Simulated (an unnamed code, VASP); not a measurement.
# Two plane-wave programs on SnS

File INCAR:

```
SYSTEM = SnS
AGGAC = 1.0
AGGAX = 1.0
ALDAC = 0.0
ALDAX = 1.0
ALGO = Normal
EDIFF = 1E-6
ENCUT = 520
GGA = B5
ISIF = 2
ISMEAR = -1
LASPH = .True.
LCHARG = .False.
LREAL = .False.
LWAVE = .False.
NELM = 80
PREC = Accurate
SIGMA = 0.05
```

KPOINTS

```
k-points
0
Gamma
  8 8 7
  0 0 0
```

Contents of POSCAR:

```
SnS
1.0
    2.2852300000     -2.7595200000      0.0000000000
    2.2852300000      2.7595200000      0.0000000000
    0.0000000000      0.0000000000      3.6137600000
Sn S
1 1
Direct
    0.0000000000      0.0000000000      0.0000000000
    0.5000000000      0.5000000000      0.5000000000
```

KPOINTS_OPT

```
path GXSRAZGYX1A1TY,ZT
15
line-mode
reciprocal
 0.0000000000  0.0000000000  0.0000000000  G
 0.4214481290  0.4214481290  0.0000000000  X

 0.4214481290  0.4214481290  0.0000000000  X
 0.0000000000  0.5000000000  0.0000000000  S

 0.0000000000  0.5000000000  0.0000000000  S
 0.0000000000  0.5000000000  0.5000000000  R

 0.0000000000  0.5000000000  0.5000000000  R
 0.4214481290  0.4214481290  0.5000000000  A

 0.4214481290  0.4214481290  0.5000000000  A
 0.0000000000  0.0000000000  0.5000000000  Z

 0.0000000000  0.0000000000  0.5000000000  Z
 0.0000000000  0.0000000000  0.0000000000  G

 0.0000000000  0.0000000000  0.0000000000  G
-0.5000000000  0.5000000000  0.0000000000  Y

-0.5000000000  0.5000000000  0.0000000000  Y
-0.4214481290  0.5785518710  0.0000000000  X1

-0.4214481290  0.5785518710  0.0000000000  X1
-0.4214481290  0.5785518710  0.5000000000  A1

-0.4214481290  0.5785518710  0.5000000000  A1
-0.5000000000  0.5000000000  0.5000000000  T

-0.5000000000  0.5000000000  0.5000000000  T
-0.5000000000  0.5000000000  0.0000000000  Y

 0.0000000000  0.0000000000  0.5000000000  Z
-0.5000000000  0.5000000000  0.5000000000  T
```

Contents of input.yaml:

```yaml
crystal:
  lattice:
    - [2.28523, -2.75952, 0.0]
    - [2.28523, 2.75952, 0.0]
    - [0.0, 0.0, 3.61376]
  atoms:
    - { symbol: Sn, position: [0.0, 0.0, 0.0] }
    - { symbol: S, position: [0.5, 0.5, 0.5] }
hamiltonian:
  xc: blyp
  pseudopotentials: { kind: paw }
kpoints:
  mp_grid: { grid: [8, 8, 7] }
  band_path:
    path:
      - [[0.0, 0.0, 0.0], [0.421448129, 0.421448129, 0.0], [0.0, 0.5, 0.0], [0.0, 0.5, 0.5], [0.421448129, 0.421448129, 0.5], [0.0, 0.0, 0.5], [0.0, 0.0, 0.0], [-0.5, 0.5, 0.0], [-0.421448129, 0.578551871, 0.0], [-0.421448129, 0.578551871, 0.5], [-0.5, 0.5, 0.5], [-0.5, 0.5, 0.0]]
      - [[0.0, 0.0, 0.5], [-0.5, 0.5, 0.5]]
    npoints: 14
scf:
  occupations: { method: fermi_dirac, width: 0.05 }
  n_extra_bands: 6
output:
  forces: true
  stress: true
  eigenvalues: true
  fatbands: true
```

The cell was built by a generator and needn't be a form met in nature.

Alike in both runs: task band structure; functional BLYP; k mesh 8 × 8 × 7; occupations fermi-dirac, width 0.05 eV; no spin polarisation.

```csv
,VASP,unnamed code
version,VASP 6.6.1,unnamed code
potentials or method,"VASP PAW PBE potentials, release 64 (Sn_d, S)",unnamed-code PAW
plane-wave cutoff (eV),520,420
valence electrons in the cell,20,20
```

```csv
,VASP,unnamed code,unnamed code less VASP
gap on the k mesh at the Fermi level (eV),none,none,-
pressure (GPa),5.6,5.6,+0.02
largest component of the traceless stress (GPa),0.34,0.32,-0.022
```

A gap of «none» marks a metal or a gap that the smearing closes. With one functional, cell and mesh, what is left measures potentials, basis and numerics.

Caveats: spin-orbit coupling is left out, which moves the levels of the heavy elements; the PAW data sets were made with another functional, which shifts forces and pressure a little (VASP); the PAW data sets come from PBE, with cores solved anew for the run's functional, which leaves a small shift of forces and pressure (unnamed code).

Time and hardware:

|  | VASP | unnamed code |
| --- | --- | --- |
| wall time | not given | 3.2 s |
| run on | 1 core | 2 threads |
| processor | Intel Xeon 6975P-C (Granite Rapids) | Arm Neoverse V2 |
| launch command | `mpirun -np 1 vasp_std > vasp.out` | `dft run input.yaml --threads 2 --pin off --max-ram 5632MiB --backend cpu --events-out ev --progress --plain --runs-dir out` |

Each run was timed once on a shared host, so it is rough. A time includes anything else that the run computed. The unnamed code was a development build. These times show the scale of the cost.
